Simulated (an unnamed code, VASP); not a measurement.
# One calculation of Ga2AsP, two programs

File INCAR:

```
PREC = Accurate ; ENCUT = 520
EDIFF = 1E-6 ; ISMEAR = -1
SIGMA = 0.02 ; LREAL = False
LASPH = True ; NELM = 100
ALGO = Normal ; ISIF = 2
LWAVE = False ; LCHARG = False
GGA = PE ; NBANDS = 26
```

KPOINTS

```
regular mesh
0
Gamma
  6 6 6
```

Contents of POSCAR:

```
Ga2AsP
1.0
    3.8747168778      0.0000000000      0.0000000000
    0.0000000000      3.8747168778      0.0000000000
    0.0000000000      0.0000000000      5.5531814462
P Ga As
1 2 1
Direct
    0.0000000000      0.0000000000      0.0000000000
    0.0000000000      0.5000000000      0.7586261720
    0.5000000000      0.0000000000      0.2413738280
    0.5000000000      0.5000000000      0.5000000000
```

Input for the unnamed code:

```yaml
crystal:
  lattice:
    - [3.8747168778, 0.0, 0.0]
    - [0.0, 3.8747168778, 0.0]
    - [0.0, 0.0, 5.5531814462]
  atoms:
    - { symbol: P, position: [0.0, 0.0, 0.0] }
    - { symbol: Ga, position: [0.0, 0.5, 0.758626172] }
    - { symbol: As, position: [0.5, 0.5, 0.5] }
    - { symbol: Ga, position: [0.5, 0.0, 0.241373828] }
kpoints:
  mp_grid: { grid: [6, 6, 6] }
  band_path:
    path:
      - [0.0, 0.0, 0.0]
      - [0.0, 0.5, 0.0]
      - [0.5, 0.5, 0.0]
      - [0.0, 0.0, 0.5]
      - [0.0, 0.5, 0.5]
      - [0.5, 0.5, 0.5]
    npoints: 1
hamiltonian:
  xc: pbe
scf:
  occupations: { method: fermi_dirac, width: 0.02 }
  n_extra_bands: 5
output:
  forces: true
  stress: true
  eigenvalues: true
```

Change from the starting cell: biaxial_xy strain -1.4%.

Alike in both runs: task single point; functional PBE; k mesh 6 × 6 × 6; occupations fermi-dirac, width 0.02 eV; no spin polarisation.

|  | VASP | unnamed code |
| --- | --- | --- |
| version | VASP 6.6.1 | unnamed code |
| potentials or method | VASP PAW PBE potentials, release 64 (P, Ga_d, As) | plane waves, PAW |
| plane-wave cutoff (eV) | 520 | 420 |
| valence electrons in the cell | 36 | 46 |

VASP gave:

```
gap on the k mesh at the Fermi level (eV)       : 1.16
pressure (GPa)                                  : 5.2
largest component of the traceless stress (GPa) : 0.68
rms of the force components (eV/Å)              : 0.032
```

Problem. Estimate the unnamed code's values.

Solution. gap on the k mesh at the Fermi level (eV): 1.17; pressure (GPa): 5.1; largest component of the traceless stress (GPa): 0.68; rms of the force components (eV/Å): 0.023.

The two sets of potentials don't hold the same shells in valence.

A k mesh can miss the band edges.
